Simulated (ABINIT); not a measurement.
A calculation with ABINIT 10.8.3 (patched build) of AgAu (native input, structure from a POSCAR):

Contents of run.abi:

```
pp_dirpath "./"
pseudos "Ag.GGA_PBE-JTH.xml, Au.GGA_PBE-JTH.xml"

structure "poscar:POSCAR"
natom 2

ecut 20.0
pawecutdg 40.0
pawxcdev 0

kptopt 1
ngkpt 9 9 6
nshiftk 1
shiftk 0.0 0.0 0.0

ixc 11

nband 15
occopt 3
tsmear 0.05 eV

nstep 100
tolvrs 1.0e-9

iomode 3
prtwf 0
prtden 0
prteig 0
prtebands 0
enunit 2
```

The input POSCAR:

```
AgAu
1.0
    2.9180000000      0.0000000000      0.0000000000
    0.0000000000      2.9180000000      0.0000000000
    0.0000000000      0.0000000000      4.1895200000
Ag Au
1 1
Direct
    0.0000000000      0.0000000000      0.0000000000  Ag
    0.5000000000      0.5000000000      0.5000000000  Au
```

Potentials or basis: JTH PAW PBE v2.0.

Command:

```bash
$ abinit run.abi > log 2>&1
```

The cell was built by a generator and needn't be a form met in nature.

Question: Write the same calculation in another form: ASE script, structure from a P1 CIF.

Answer: As run:

File run.py:

```python
import json, os
import numpy as np
from ase.units import GPa
from ase.calculators.abinit import Abinit, AbinitProfile
from ase.io import read

atoms = read('AgAu.cif')

profile = AbinitProfile(command='abinit', pp_paths=[os.path.abspath('pseudos')])
params = dict(
    pps='pawxml', xc='PBE',
    ecut=544.2277,
    pawecutdg=1088.4554,
    pawxcdev=0,
    kptopt=1,
    ngkpt=[9, 9, 6],
    nshiftk=1,
    shiftk=[0.0, 0.0, 0.0],
    ixc=11,
    nband=15,
    occopt=3,
    tsmear=0.05,
    nstep=100,
    tolvrs=1e-09,
    prtwf=0,
    prtden=0,
)

atoms.calc = Abinit(profile=profile, directory='run', **params)
energy = atoms.get_potential_energy()
forces = atoms.get_forces()
stress = atoms.get_stress()
print(f'energy {energy:.6f} eV')
print('forces (eV/A)')
print(np.round(forces, 5))
print('stress (GPa, Voigt, tension positive)', np.round(stress / GPa, 4))
json.dump(dict(energy=energy, forces=forces.tolist(), stress=stress.tolist(), cell=atoms.cell.tolist(), frac=atoms.get_scaled_positions(wrap=False).tolist()), open('results.json', 'w'))
```

The input AgAu.cif:

```cif
data_AgAu
_cell_length_a 2.91800000
_cell_length_b 2.91800000
_cell_length_c 4.18952000
_cell_angle_alpha 90.00000000
_cell_angle_beta 90.00000000
_cell_angle_gamma 90.00000000
_space_group_name_H-M_alt 'P1'
_space_group_name_Hall 'P 1'
_space_group_IT_number 1
loop_
_space_group_symop_operation_xyz
'x,y,z'
loop_
_atom_site_label
_atom_site_type_symbol
_atom_site_symmetry_multiplicity
_atom_site_Wyckoff_symbol
_atom_site_fract_x
_atom_site_fract_y
_atom_site_fract_z
_atom_site_occupancy
Ag1 Ag 1 a 0.0000000000 0.0000000000 0.0000000000 1
Au1 Au 1 a 0.5000000000 0.5000000000 0.5000000000 1
```

Potentials or basis: JTH PAW PBE v2.0.

Command:

```sh
$ python run.py
```

Both were run:

|  | native input, structure from a POSCAR | ASE script, structure from a P1 CIF |
| --- | --- | --- |
| Pressure | 0.1 GPa | 0.1 GPa |
| Band gap on the k mesh | none (metal or under the smearing width) | none (metal or under the smearing width) |
| Valence electrons inside the program's atomic spheres | Ag 9.77; Au 9.45 | Ag 9.77; Au 9.45 |

Keys that steer only the numerical path or the files written may differ.

Of two timed runs behind this (PBE single point; inputs of 2 atoms), the shorter took 45 s of wall time and the longer 46 s, on one thread of Arm Neoverse V1. The hosts were shared with other jobs, which can slow a run.
